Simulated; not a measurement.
An input:

```yaml
crystal:
  lattice:
    - [14.0, 0.0, 0.0]
    - [0.0, 14.4, 0.0]
    - [0.0, 0.0, 14.8]
  atoms:
    - { symbol: V, position: [0.5, 0.5, 0.5], spin: 1.0 }
  symmetry: { detect: false, time_reversal: true }
hamiltonian:
  xc: r2scan
  pseudopotentials:
    kind: paw
    paw:
      V: "pseudopotentials/V.paw"
basis:
  ecutwfc: 500
  fft_grid_basis: typed
kpoints:
  mp_grid: { grid: [1, 1, 1], shift: [0, 0, 0] }
magnetization:
  spin_polarized: true
scf:
  occupations: { method: fermi_dirac, width: 0.01 }
```

Output

```
Engine: dft, aarch64-unknown-linux-gnu
Pseudopotentials: kind: paw
Pseudopotential: V, paw, valence charge 13, recommended cutoff 500 eV (meta_gga) 
Functional definition: r2SCAN
  parameter k0 = 0.174
  parameter k1 = 0.065
  parameter a1 = 4.9479
  exchange = r2scan_x(k0 = k0, k1 = k1, a1 = a1)
  correlation = r2scan_c
Crystal: 1 atoms, lattice volume = 2983.680 Å³
Basis set: ecut = 500 eV, 75747 PW (Γ), exchange–correlation on 432×432×432 points (64 copies of the dense FFT grid, shifted against one another)
Bands: 11, of which v1, the nominal top of the filled ones, is band 7 counted from 1 (6 counted from 0)
Symmetry: 1 space group operations
k-points: 1
Non-local potential: V, projectors of the file, l = 0: 3, l = 1: 2, l = 2: 3, l = 3: 1
PAW form: soft (Blöchl's): semilocal exchange-correlation on the pseudo side does not see the compensation charge
PAW frozen core: V, regenerated for the run's functional (the file was generated under x = pbe(κ = 0.804, μ = 0.2195149727645171), c = pbe(β = 0.06672455060314922))
PAW one-centre angular grid: V, 590 points (default); XC on 160 Gauss nodes
Initial density: superposition of atomic densities (neutral atoms: chi_scale 0, normalization atom)
Starting moments: Σ|m| = 1 μB on 1 of 1 site
Initial wavefunctions: pseudopotential atomic-orbital guess
Functional: x = r2scan, c = r2scan; τ floored in thin density (d = 2e-4 eV/Å³)
iter 1 solved again at ethr=5.43e-4 eV; its pass at ethr=3.10e-3 eV (dr2=7.05e-2 eV) is discarded
SCF iter   1: F=—  HF=-2908.586786 eV  |F-HF|=—  |Δ(HF+E_count)|=         —  Δρ=1.17e-2 (↑1.17e-2 ↓1.03e-2)  dr2=8.58e-2  dr2_τ=1.21e-1  dr2_m=3.33e0  M=3.382 μB ∫|m|=3.386 μB  β_m=0.30  ethr=5.43e-4  ⟨swp⟩=1.5  Hψ=189  notcnv=0
Mixer restart at iter 1: flushing history
eigensolver tolerance schedule calibrated: the retry pair's looser diagonalisation under-reported the residual by θ = 0.18 (0.23/decade); ethr = c·dr2/N_el runs at the constant in force after the calibration composes with the one it found (an armed cap, an earlier calibration), c = 1.8e-2
spin=Collinear: Resta preconditioning applied to the charge; magnetization (m = ρ↑ − ρ↓) channel mixes plain (no charge-response kernel on spin).
SCF iter   2: F=—  HF=-2913.047959 eV  |F-HF|=—  |Δ(HF+E_count)|=         —  Δρ=9.61e-3 (↑9.61e-3 ↓7.25e-3)  dr2=2.28e-1  dr2_τ=3.31e-2  dr2_m=1.72e0  M=3.167 μB ∫|m|=3.180 μB  β_m=1.00  ethr=1.20e-4  ⟨swp⟩=5.0  Hψ=67  notcnv=0
SCF iter   3: F=—  HF=-2911.776584 eV  |F-HF|=—  |Δ(HF+E_count)|=    1.27e0  Δρ=3.40e-3 (↑3.40e-3 ↓7.07e-4)  dr2=3.97e-1  dr2_τ=5.88e-3  dr2_m=9.16e-2  M=3.680 μB ∫|m|=3.694 μB  β_m=1.00  ethr=6.98e-5  ⟨swp⟩=5.0  Hψ=71  notcnv=0
...
SCF iter  23: F=—  HF=-2912.393691 eV  |F-HF|=—  |Δ(HF+E_count)|=   8.52e-5  Δρ=4.91e-6 (↑4.91e-6 ↓2.16e-6)  dr2=5.62e-7  dr2_τ=1.18e-8  dr2_m=1.14e-7  M=5.000 μB ∫|m|=5.010 μB  β_m=1.00  ethr=6.91e-9  ⟨swp⟩=5.5  Hψ=82  notcnv=0  defer=3  κ⁻¹=1.1e-4(r=8)
SCF iter  24: F=—  HF=-2912.393672 eV  |F-HF|=—  |Δ(HF+E_count)|=   1.91e-5  Δρ=1.71e-6 (↑1.71e-6 ↓8.55e-7)  dr2=1.86e-7  dr2_τ=2.54e-9  dr2_m=1.56e-8  M=5.000 μB ∫|m|=5.010 μB  β_m=1.00  ethr=7.84e-10  ⟨swp⟩=6.0  Hψ=70  notcnv=0  defer=4  κ⁻¹=2.8e-5(r=8)
SCF iter  25: F=—  HF=-2912.393672 eV  |F-HF|=—  |Δ(HF+E_count)|=   2.91e-7  Δρ=3.66e-6 (↑3.66e-6 ↓6.47e-7)  dr2=2.31e-7  dr2_τ=5.55e-9  dr2_m=8.49e-8  M=5.000 μB ∫|m|=5.010 μB  β_m=1.00  ethr=2.59e-10  ⟨swp⟩=4.5  Hψ=67  notcnv=0  defer=4  κ⁻¹=3.2e-5(r=8)
SCF iter  26: F=—  HF=-2912.393656 eV  |F-HF|=—  |Δ(HF+E_count)|=   1.60e-5  Δρ=6.44e-7 (↑6.44e-7 ↓2.72e-7)  dr2=1.91e-8  dr2_τ=2.23e-10  dr2_m=2.47e-9  M=5.000 μB ∫|m|=5.010 μB  β_m=1.00  ethr=2.59e-10  ⟨swp⟩=5.0  Hψ=74  notcnv=0  defer=4  κ⁻¹=3.2e-5(r=8)
iter 27 met the thresholds in force, and the SCF goes on: an eigenvalue changes by 160.27 meV, over its tolerance of 10.00 meV (output.eigenvalues, Limitations)
SCF iter  27: F=-2912.393656 eV  HF=-2912.393654 eV  |F-HF|=2.13e-6  |Δ(HF+E_count)|=   1.54e-6  Δρ=2.95e-7 (↑2.95e-7 ↓1.29e-7)  dr2=6.99e-9  dr2_τ=5.75e-11  dr2_m=5.38e-10  M=5.000 μB ∫|m|=5.010 μB  β_m=1.00  ethr=2.67e-11  ⟨swp⟩=1.0  Hψ=101  notcnv=0  κ⁻¹=1.7e-5(r=8)
iter 28 met the thresholds in force, and the SCF goes on: an eigenvalue changes by 158.73 meV, over its tolerance of 10.00 meV (output.eigenvalues, Limitations)
SCF iter  28: F=-2912.393656 eV  HF=-2912.393654 eV  |F-HF|=2.42e-6  |Δ(HF+E_count)|=   2.89e-7  Δρ=2.92e-7 (↑2.92e-7 ↓1.13e-7)  dr2=5.32e-9  dr2_τ=4.89e-11  dr2_m=4.25e-10  M=5.000 μB ∫|m|=5.010 μB  β_m=1.00  ethr=9.76e-12  ⟨swp⟩=1.0  Hψ=88  notcnv=0
Mixer restart at iter 28: flushing history
SCF iter  29: F=-2912.393656 eV  HF=-2912.393656 eV  |F-HF|=1.21e-9  |Δ(HF+E_count)|=   2.46e-6  Δρ=2.23e-7 (↑2.23e-7 ↓6.56e-8)  dr2=2.92e-9  dr2_τ=2.55e-11  dr2_m=3.15e-10  M=5.000 μB ∫|m|=5.010 μB  ethr=7.43e-12  ⟨swp⟩=1.0  Hψ=101  notcnv=0
SCF 1 converged in 29 iterations: F = -2912.393656 eV  dr2 = 2.92e-9
at 1 of the mixer's solves, the last at iteration 6, it left a direction of its history that read negative out of its fit and stepped the other way along it
this state was not tested for a lower state beside it, because the mixer in use, unlike msr1, does not test its closes by its own steps (another_mixer; see scf.mixing.algorithm and scf.lower_state_search)
SCF converged after 29 iterations
an eigenvalue changed by more than its tolerance at an iteration that met the thresholds in force, so the SCF went on 2 times, its first undamped step at iteration 28: the last check found none over its tolerance
Magnetization: 5.0000 μB (9.0000 up, 4.0000 down)
Absolute magnetization: 5.0073 μB (∫|ρ↑−ρ↓|, with the PAW one-centre terms)
Spin contamination: 0.0007 ħ² per cell (⟨S²⟩ above its minimum at these occupations)
Per-site moments (μB) at R_I (Å): [(4.999862948156757, 5.775)]
Free energy (F): -2912.393656 eV
Harris-Foulkes:  -2912.393656 eV  (|F-HF|=1.21e-9)
Internal energy: -2912.393656 eV  (E = F + TS)
E sigma→0 (E₀):  -2912.393656 eV
Fermi energy:    -2.349841 eV
--- Per-component energies (eV) ---
  E_band       = -394.685865
  E_kinetic    = 334.464146
  E_local      = -3133.721434  (includes V_loc(G=0)·N_el)
  E_nonlocal   = -30.819630
  E_hartree    = 1410.140161
  E_xc         = -121.201730
  E_vxc        = -179.564972  (∫ρ·V_xc dr)
  E_paw        = -1131.370261  (= ΣΔE_a)
  E_vpaw       = -220.079590  (= ΣTr[D̂ρ^β])
  E_aug_tail   = 0.000191  (compensation charges beyond the density's cutoff)
  E_vtau       = 14.756110  (kinetic-family band-sum trace: ∫τ·v_τ [+ j·A + Jᵃ·Aᵃ] dr)
  E_ewald      = -239.619320
  E_core_change = -0.265781  (= ΣΔE_core)
  E_smearing   = -0.000000  (= −TS)
  E_closure    = 0.000000  (closes the sum)
  Σ components = -2912.393656   (vs F -2912.393656, Δ=0.00e0)
--- Band table (eV) ---
  k-point 0 ↑: bands = ["-69.5380", "-42.4680", "-42.4357", "-42.4357", "-4.4037", "-3.6139", "-3.6136", "-2.7418", "-2.7417", "-1.9649", "-1.0252"]
  k-point 0 ↓: bands = ["-65.5716", "-39.3051", "-37.9087", "-37.9083", "-0.8041", "0.2383", "0.4487", "0.5443", "0.6208", "0.6442", "0.7857"]
```

Timing: the run behind this took 8.1 min (wall time) on 2 threads (processor not recorded). The program was a development build.
